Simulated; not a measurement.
## Band transport in TiTeO

All numbers below come from DFT PBE+D3(BJ), scalar-relativistic, plane waves, PAW. Plane waves to 420 eV; Γ-centred k mesh 15×15×8; Fermi-Dirac smearing of 0.15 eV. No spin polarisation.

Equilibrium structure at this level:
```yaml
crystal:
  lattice:
    - [3.29894, 0.00000, 0.00000]
    - [-1.64947, 2.85696, 0.00000]
    - [0.00000, 0.00000, 5.69360]
  atoms:
    - { symbol: Ti, position: [0.00000, 0.00000, 0.08392] }
    - { symbol: Te, position: [0.33333, 0.66667, 0.72339] }
    - { symbol: O, position: [0.66667, 0.33333, 0.19270] }
```

The cell was built by swapping an element in a database structure (itself possibly hypothetical) and relaxing; it need not be the stable form of this composition. In a metal these results depend on the k mesh and the smearing. Spin–orbit coupling is left out, which matters for heavy elements. A semilocal functional can close a gap that the real compound has.

Constant relaxation time and rigid bands. The levels are interpolated over the whole zone and filled by a Fermi function at the stated temperature, with the chemical potential set by the electron count. Seebeck coefficients of a few μV/K are small differences and uncertain even in sign.

(1) Give the Drude plasma energies, the density of states at the chemical potential and σ/τ at 300 K.

(2) And the Seebeck coefficient (μV/K)?

## Answers

(1)
```json
{
 "Plasma energy xx, yy, zz": "2.69, 2.69, 1.25 eV",
 "Density of states (thermally broadened)": "2.94 states/eV/cell",
 "Conductivity over τ, xx, yy, zz": "1.5, 1.5, 0.3 ×10²⁰ (Ω·m·s)⁻¹"
}
```

(2)
```csv
T (K),Sxx,Syy,Szz
300,-13.1,-13.1,-103.5
600,-3.2,-3.2,-144.4
900,11.1,11.1,-158.8
```

Cost: the run behind this (3 atoms in its input, 2 SCF iterations) took 6.2 min on one thread (processor not recorded). The program was a development build.
